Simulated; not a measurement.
# Photoemission of Si(111) with SiH2F on 25 % of the top atoms and H on the rest, part 3 of 4

Aim: core-level components, unfolded bands and work function of Si(111) with SiH2F on 25 % of the top atoms and H on the rest.

DFT, PBE, plane-wave PAW, scalar-relativistic; PAW set soft_1.

So far, gap on the k-mesh (eV): step 2 (relaxation) 1.13.

## (3) Layer-resolved bands, DOS and potential (continued)

Maxima picked by a test of local sharpness, so broad peaks and shoulders can be missing; peaks within 0.45 eV of a curve's cut are left out. Valence peaks, by row:

```
photon energy (eV)  binding energy (eV)  height (% of the maximum within 13 eV)  main shell  its share (%)
              21.2                8.787                                   23.54        H 1s           51.8
              21.2                5.787                                     100        F 2p          64.54
              21.2                3.537                                   94.33        H 1s          81.68
              21.2                1.687                                   23.33        H 1s          68.95
              21.2                1.137                                   20.87        H 1s          72.93
               150                24.69                                   21.01        F 2s          96.18
               150                8.787                                   20.27        F 2p          50.84
               150                5.787                                     100        F 2p          89.29
               150                3.537                                   29.71        F 2p          55.68
               150                1.087                                   10.22       Si 3p          70.51
              1487                24.69                                   56.94        F 2s          97.37
              1487                9.137                                     100       Si 3s          90.67
              1487                7.287                                   54.13       Si 3s          87.94
              1487                6.487                                   80.02       Si 3s          81.47
              1487                5.887                                   76.12       Si 3s          67.01
              1487                3.537                                   43.39       Si 3p          47.56
              1487                2.287                                   41.22       Si 3p           66.9
              1487                1.687                                      38       Si 3p          71.13
              1487                1.137                                   25.24       Si 3p          77.04
              1487               0.4374                                   8.991       Si 3p          83.47
              5950                24.69                                   28.44        F 2s          96.48
              5950                9.187                                     100       Si 3s          97.02
              5950                7.287                                   53.91       Si 3s          97.04
              5950                6.537                                   76.51       Si 3s          96.14
              5950                3.587                                   26.77       Si 3s          82.04
              5950                2.587                                   20.52       Si 3s          73.17
              5950                1.737                                    17.6       Si 3s             65
              9252                24.69                                   23.89        F 2s          96.11
              9252                9.187                                     100       Si 3s          97.73
              9252                7.287                                   54.01       Si 3s          97.96
              9252                6.537                                   76.58       Si 3s           97.5
              9252                3.587                                   25.26       Si 3s           88.4
              9252                2.637                                   18.57       Si 3s          82.03
              9252                1.737                                   15.38       Si 3s           75.4
```

The planar mean, electrostatic potential oscillates, so the rows of the table below give means over windows of 1 Å about each position, cut where the curve ends. Its maxima inside the range that stand out by 2 % of the span (Å: eV): 10.4: 2.11, 13.6: 2.15, 16.7: 2.42. Its minima: 8.8: -10.1, 12.0: -10.0, 15.1: -10.2, 18.4: 1.07.

From the valence-band maximum. Planar mean, electrostatic potential against z; means over each step:

z (Å), planar mean, electrostatic potential (eV) and a bar from the least value:
```
        0        4.9 ##############################
        1        4.8 #############################
        2        4.7 #############################
        3        4.7 #############################
        4        4.7 #############################
        5        4.7 #############################
        6        4.5 #############################
        7        2.7 #########################
        8       -3.2 ############
        9       -8.2 
       10       -0.8 #################
       11       -1.9 ##############
       12       -8.4 
       13       -2.0 ##############
       14       -0.7 #################
       15       -8.3 
       16       -3.2 ###########
       17        2.2 ########################
       18        1.7 #######################
       19        3.6 ###########################
       20        5.0 ##############################
       21        5.1 ##############################
       22        5.1 ##############################
       23        5.1 ##############################
       24        5.0 ##############################
       25        5.0 ##############################
```

The intensity has structure finer than the step of the table below, so its rows give means over 2 eV, whole bins alone (the curve runs from -26.6 to 1.44 eV). Peaks (eV: height): F K -5.8: 100.0; F K, E along x -5.8: 77.6; F K, E along y -5.8: 113, -3.6: 34.0; F K, E along z -5.8: 109; Si K-beta -2.2: 99.9.

Shapes are the site's partial DOS without matrix elements, which overweights lines from ligand s bands. Intensity against emission energy less the core level's binding energy, zero at the valence-band maximum; means over each step; 7 of 9 lines; values in % of the unpolarised maximum:

```
emission energy less the core level's binding energy (eV)    F K  F K, E along x  F K, E along y  F K, E along z  Si K-beta  Si K-beta, E along x  Si K-beta, E along y
                                                      -24  0.266           0.446           0.201           0.150      0.342                 0.499                 0.284
                                                      -22  0.135           0.185           0.117           0.103      0.250                 0.290                 0.235
                                                      -20  0.135           0.164           0.125           0.116      0.281                 0.295                 0.277
                                                      -18  0.174           0.206           0.162           0.153      0.372                 0.379                 0.372
                                                      -16  0.251           0.301           0.234           0.219      0.547                 0.554                 0.552
                                                      -14  0.416           0.518           0.379           0.350      0.953                 0.970                 0.972
                                                      -12  0.908            1.24           0.781           0.700       2.82                  2.91                  2.92
                                                      -10   4.98            8.39            3.76            2.78       10.6                  11.3                  11.3
                                                       -8   11.9            19.0            9.76            6.85       15.3                  16.0                  16.0
                                                       -6   58.4            50.7            59.7            64.9       27.5                  25.3                  25.8
                                                       -4   19.2            15.5            23.6            18.4       57.5                  53.1                  54.7
                                                       -2   5.10            2.64            4.27            8.38       90.2                  89.7                  90.1
                                                        0  0.966           0.676           0.827            1.39       22.9                  26.7                  26.8
```

Sums over each group's atoms; left-over states aren't shared out by site. Site centres, by row:

```
       group  element  shell  occupied states  centre of occupied part (eV)  centre up to the window's top (eV)
   adsorbate       Si     3s            1.092                        -9.486                              -6.812
   adsorbate       Si     3p            2.049                         -5.79                              -1.675
   adsorbate        F     2s            1.854                        -23.67                              -22.59
   adsorbate        F     2p            5.612                        -5.883                              -5.682
   adsorbate        H     1s            5.213                         -4.76                              -2.783
     layer 1       Si     3s            4.756                        -8.023                              -5.171
     layer 1       Si     3p            10.89                        -3.617                              -1.124
     layer 2       Si     3s            4.816                        -7.888                              -4.949
     layer 2       Si     3p            11.09                        -3.577                              -1.128
     layer 3       Si     3s            4.835                        -7.848                              -4.983
     layer 3       Si     3p            11.02                        -3.616                              -1.132
      middle       Si     3s            4.832                        -7.856                              -4.958
      middle       Si     3p            11.03                        -3.618                              -1.109
other layers       Si     3s            9.523                        -7.992                              -5.084
other layers       Si     3p            21.88                        -3.589                               -1.09
other layers        H     1s            4.113                        -5.026                              -2.679
```

Table of broadened DOS, unweighted empty DOS by E, zero at the valence-band maximum; read off at these points:

E (eV), broadened DOS, unweighted empty DOS (states/eV/cell) and a bar:
```
    -0.96        0.0 
    -0.86        0.0 
    -0.66        0.0 
    -0.56        0.0 
    -0.36        0.0 
    -0.26        0.0 
    -0.16        0.0 
     0.04        0.0 
     0.14        0.0 
     0.34        0.0 
     0.44        0.0 
     0.54        0.1 
     0.74        0.4 
     0.84        0.9 #
     1.04        2.5 ##
     1.14        3.3 ###
     1.24        3.8 ####
     1.44        4.3 ####
     1.54        5.1 #####
     1.74        8.8 #########
     1.84       10.9 ###########
     2.04       13.2 #############
     2.14       13.5 #############
     2.24       13.8 ##############
     2.44       15.5 ###############
     2.54       16.5 ################
     2.74       17.6 #################
     2.84       17.7 #################
     2.94       17.8 ##################
     3.14       19.0 ###################
     3.24       20.3 ####################
     3.44       23.6 #######################
     3.54       24.3 ########################
     3.64       23.9 ########################
     3.84       21.6 #####################
     3.94       21.9 ######################
     4.14       27.4 ###########################
     4.24       30.4 ##############################
```

The spectra weight each projected shell by its atomic cross section (Dirac–Hartree–Slater) and angular factor, for linear light with the analyser at 10° from the polarisation. Broadening, on top of any smearing of the DOS itself: a Gaussian of 0.3 eV and a Lorentzian of 0.05 eV plus 0.08 times the binding energy (full widths), Fermi edge at 77 K. Each atom is damped by exp[−depth/(λ cos θ)], θ = 75° from the normal, λ from the universal curve. Curves are cut 10 eV under the photon energy, above any shell that the free atom's threshold puts out of reach, or at the lower edge of the window: 11.2 eV at 21.2 eV, 26.6 eV at 150 eV, 26.6 eV at 1486.7 eV, 26.6 eV at 5950 eV and 26.6 eV at 9251.7 eV. Dipole terms alone, which is rough above 3 keV; no background, satellites or final-state effects.

How the area divides among the shells (%):

```
shell  21.2 eV  150 eV  1486.7 eV  5950 eV  9251.7 eV
Si 3s      4.2     9.6       58.7     81.2       84.8
Si 3p      6.5    15.2       14.7      4.1        2.6
 F 2s      0.0    21.1       22.8     14.3       12.4
 F 2p     31.1    52.0        3.5      0.4        0.2
 H 1s     58.1     2.0        0.2      0.1        0.0
```

Cross sections used, in Mb an electron:

```
shell  21.2 eV  150 eV  1486.7 eV  5950 eV  9251.7 eV
Si 3s     0.13   0.041     5.3e-4   1.6e-5     4.8e-6
Si 3p     0.15   0.034     8.8e-5   7.5e-7     1.4e-7
 F 2s        -    0.17     0.0014   3.0e-5     8.0e-6
 F 2p      2.0    0.16     1.3e-4   6.9e-7     1.2e-7
 H 1s      1.9  0.0055     3.0e-6   2.7e-8     6.0e-9
```

Regions along c: top from 16.3 to 22.5 Å, middle from 10.5 to 15.0 Å, bottom from 3.0 to 9.0 Å. The top region begins above the slab's first layer, so it holds the added atoms alone, and the space between regions isn't listed.

The largest force component on a free atom is 0.019 eV/Å, so the atoms are at rest for these settings too.

## (4) Z+1 stand-in on atom 4

System of this step: Si24PH9F. The cell holds 35 atoms: 1 F, 9 H, 1 P and 24 Si. Its edges and angles: a = 7.679 Å, b = 7.679 Å, c = 25.218 Å, α = 90.0°, β = 90.0°, γ = 60.0°. It derives from Si. Regions: ad, 7 atoms (1 P, 1 F and 5 H); L1, 4 atoms (4 Si); L2, 4 atoms (4 Si); L3, 4 atoms (4 Si); mid, 4 atoms (4 Si); rest, 12 atoms (8 Si and 4 H). Vacuum lies along c.

An atom with a screened core hole acts much like the next element, so total energies with that element on different sites give core-level shifts.

input.yaml

```yaml
crystal:
  lattice:
    - [7.6791796437, 0.0, 0.0]
    - [3.8395898218, 6.6503646517, 0.0]
    - [0.0, 0.0, 25.2181769138]
  atoms:
    - { symbol: F, position: [0.1049809806, 0.1109249652, 0.7340940158] }
    - { symbol: H, position: [0.784395678, 0.0974496603, 0.7312885901] }
    - { symbol: H, position: [0.1055541292, 0.7831293028, 0.7311355838] }
    - { symbol: P, position: [-0.0052314281, -0.0062570835, 0.7104765868] }
    - { symbol: H, position: [0.500193168, -0.0008158522, 0.6757792518] }
    - { symbol: H, position: [-0.0010314064, 0.5007458346, 0.6758007909] }
    - { symbol: H, position: [0.5002280915, 0.4998832621, 0.6757881157] }
    - { symbol: Si, position: [-0.0001006742, -2.64556e-05, 0.617020442] }
    - { symbol: Si, position: [0.4999539384, -0.000231966, 0.6161885019] }
    - { symbol: Si, position: [-0.0003171882, 0.5000460271, 0.6162088754] }
    - { symbol: Si, position: [0.4996543293, 0.4998639717, 0.6161559856] }
    - { symbol: Si, position: [0.8331514752, 0.3331431781, 0.5856068362] }
    - { symbol: Si, position: [0.333026564, 0.3331229591, 0.5856225794] }
    - { symbol: Si, position: [0.833275125, 0.8333329257, 0.58542106] }
    - { symbol: Si, position: [0.3329992119, 0.8333099544, 0.5855606752] }
    - { symbol: Si, position: [0.8333674202, 0.3331974176, 0.4918993085] }
    - { symbol: Si, position: [0.3332547924, 0.3332927185, 0.4919306423] }
    - { symbol: Si, position: [0.8334112251, 0.8334645531, 0.491776216] }
    - { symbol: Si, position: [0.3331908359, 0.8333638937, 0.4918729587] }
    - { symbol: Si, position: [0.1666513427, 0.1666599835, 0.4601747494] }
    - { symbol: Si, position: [0.666509821, 0.1668062288, 0.460157459] }
    - { symbol: Si, position: [0.1667532847, 0.6665331205, 0.4601534136] }
    - { symbol: Si, position: [0.6666570134, 0.6666480535, 0.460230314] }
    - { symbol: Si, position: [0.166666667, 0.166666667, 0.366551199] }
    - { symbol: Si, position: [0.666666667, 0.166666667, 0.366551199] }
    - { symbol: Si, position: [0.166666667, 0.666666667, 0.366551199] }
    - { symbol: Si, position: [0.666666667, 0.666666667, 0.366551199] }
    - { symbol: Si, position: [0.0, 0.0, 0.335472307] }
    - { symbol: Si, position: [0.5, 0.0, 0.335472307] }
    - { symbol: Si, position: [0.0, 0.5, 0.335472307] }
    - { symbol: Si, position: [0.5, 0.5, 0.335472307] }
    - { symbol: H, position: [0.0, 0.0, 0.277577559] }
    - { symbol: H, position: [0.5, 0.0, 0.277577559] }
    - { symbol: H, position: [0.0, 0.5, 0.277577559] }
    - { symbol: H, position: [0.5, 0.5, 0.277577559] }
kpoints:
  mp_grid: { grid: [3, 3, 1] }
scf:
  occupations: { method: fermi_dirac, width: 0.02 }
  n_extra_bands: 27
hamiltonian:
  xc: pbe
  pseudopotentials: { kind: paw, paw: { folder: soft_1 } }
output:
  forces: true
  write_potential: true
  volumetric_format: []
efield:
  axis: 3
  dipole_correction: true
```

Started as:

```
dft run input.yaml --threads 8 --pin off --max-ram 22528MiB --backend cpu --events-out ev --progress --plain --runs-dir out
```

Numbers of over 12 decimals in the logs are rounded to 6 here.

Log:

```text
[...]
Crystal: 35 atoms, lattice volume = 1287.876 Å³
Basis set: ecut = 420 eV, 25063 PW (Γ), exchange–correlation on 108×108×360 points (8 copies of the dense FFT grid, shifted against one another)
Bands: 86, of which v1, the nominal top of the filled ones, is band 59 counted from 1 (58 counted from 0)
Symmetry: 1 space group operations
[...]
k-points: 5 of 9 (time reversal used)
[...]
SCF iter   1: F=—  HF=-16970.116256 eV  |F-HF|=—  |Δ(HF+E_count)|=         —  Δρ=4.02e-2  dr2=2.34e1  ethr=3.10e-3  p=-0.000 e·Å  D=-2.85e-7 V/Å  ΔV_dip=0.00 eV  dr2_dipole=2.02e0  V_vac-E_F(+/−)=5.47/5.47 eV  ⟨swp⟩=10.2  Hψ=2762  notcnv=0  defer=28
[...]
SCF iter  17: F=-16963.868333 eV  HF=-16963.868333 eV  |F-HF|=8.54e-8  |Δ(HF+E_count)|=   3.30e-8  Δρ=1.05e-6  dr2=3.23e-8  ethr=8.55e-11  p=0.265 e·Å  D=3.73e-2 V/Å  ΔV_dip=-0.94 eV  dr2_dipole=7.23e-10  V_vac-E_F(+/−)=2.75/3.69 eV  ⟨swp⟩=34.8  Hψ=5516  notcnv=0
SCF 1 converged in 17 iterations: F = -16963.868333 eV  dr2 = 3.23e-8
[...]
SCF converged after 17 iterations
Free energy (F): -16963.868333 eV
[...]
Internal energy: -16963.849227 eV  (E = F + TS)
E sigma→0 (E₀):  -16963.858780 eV
Entropy (-TS):   -0.019106 eV (-0.546 meV/atom)
Fermi energy:    1.038173 eV
Dipole field:    D = 0.037248 V/Å  (p = 0.265103 e·Å, saw-weighted, corrected)
Work function:   Φ+ = 2.7540 eV   Φ− = 3.6933 eV
[...]
--- Forces (eV/Å), atoms counted from 1 ---
  atom   1  F      0.08095106     0.04859608     0.62506433
  atom   2  H      1.24517804    -0.75592054    -0.18681389
  atom   3  H     -0.08416791     1.46556884    -0.18401037
  atom   4  P     -1.05433572    -0.65267308    -1.27057443
  atom   5  H      0.04037053    -0.01030261     0.07925854
  atom   6  H      0.01131141     0.03488349     0.07441975
  atom   7  H      0.02937086     0.01827678     0.15061583
  atom   8  Si    -0.18156618    -0.11290398     0.39976091
  atom   9  Si     0.03206144     0.06039673    -0.03986041
  atom  10  Si     0.07335874     0.00424425    -0.03159246
  atom  11  Si    -0.04113039    -0.02556057    -0.17446485
  atom  12  Si    -0.01633528     0.21120863     0.21967154
  atom  13  Si    -0.02028202    -0.01198713    -0.04033911
  atom  14  Si    -0.12085133    -0.06617224     0.16463079
  atom  15  Si     0.17342701    -0.11735554     0.23316563
  atom  16  Si    -0.04151184    -0.12329591    -0.12109845
  atom  17  Si     0.03015053     0.01486149    -0.01155528
  atom  18  Si     0.06240518     0.03748655    -0.18624082
  atom  19  Si    -0.12725469     0.02858627    -0.11703624
  atom  20  Si     0.00896479     0.00950891     0.06999024
  atom  21  Si    -0.02412910    -0.02665529     0.05377370
  atom  22  Si    -0.04026422    -0.00799432     0.05240299
  atom  23  Si     0.03994287     0.01642940     0.13602970
  atom  24  Si    -0.02059964    -0.01140888    -0.09775025
  atom  25  Si     0.01063372    -0.00293809    -0.07764658
  atom  26  Si     0.00171580     0.01096315    -0.07917657
  atom  27  Si    -0.03456334    -0.01896502    -0.08487157
  atom  28  Si    -0.00328392    -0.00232103     0.87957410
  atom  29  Si    -0.00211565     0.02122816     0.89605048
  atom  30  Si     0.01800672    -0.01162572     0.89786456
  atom  31  Si    -0.01455830    -0.00760869     0.85767009
  atom  32  H     -0.00350390    -0.00173687    -0.77131933
  atom  33  H     -0.00746279    -0.01153863    -0.76935425
  atom  34  H     -0.01438255    -0.00013339    -0.76930803
  atom  35  H     -0.00555488    -0.00314475    -0.77689451
  max |Σ_I F_I| component: 3.58e-5 eV/Å
--- Band table (eV; the first three rows and the last of 5) ---
  k-point 0: bands = [... 55 lower, -0.5257, -0.0309, -0.0280, 0.9405, 1.0629, 1.0689, 1.0758, 1.2853, ... 23 higher]
  k-point 1: bands = [... 55 lower, -1.0812, -1.0192, -0.4317, 1.0556, 1.1952, 1.5770, 1.7905, 1.9226, ... 23 higher]
  k-point 2: bands = [... 55 lower, -1.0809, -1.0195, -0.4317, 1.0598, 1.1900, 1.5751, 1.7914, 1.9248, ... 23 higher]
  k-point 4: bands = [... 55 lower, -1.2999, -1.2460, -1.2059, 1.1655, 1.7204, 2.0538, 2.4363, 2.4612, ... 23 higher]
```

It took 19 s on 8 threads of Arm Neoverse V2, shared host; peak memory 2.7 GiB; 2.4 min of CPU time.

This run has no spin polarisation although its electron count is odd.

Numbers from this step:

| Quantity | Value |
| --- | --- |
| free energy | -16963.8683 eV |
| energy at zero smearing | -16963.8588 eV |
| smearing term TS | 0.01911 eV |
| Fermi energy | 1.038 eV |

(Continued in part 4 of 4.)

[Logs are printed without paths, hosts, clocks, repeated set-up lines and the standing remarks that a program may print on its own settings, such as how far it seeks lower states.]

[Hosts, paths, dates, database ids (printed as entryN), source tags and the programs' standing remarks are cut or masked in the printed files.]

[Maps of the electrostatic potential energy from the program leave out the sawtooth potential of an applied field or a dipole correction, so their vacuum need not be flat; work functions include it.]
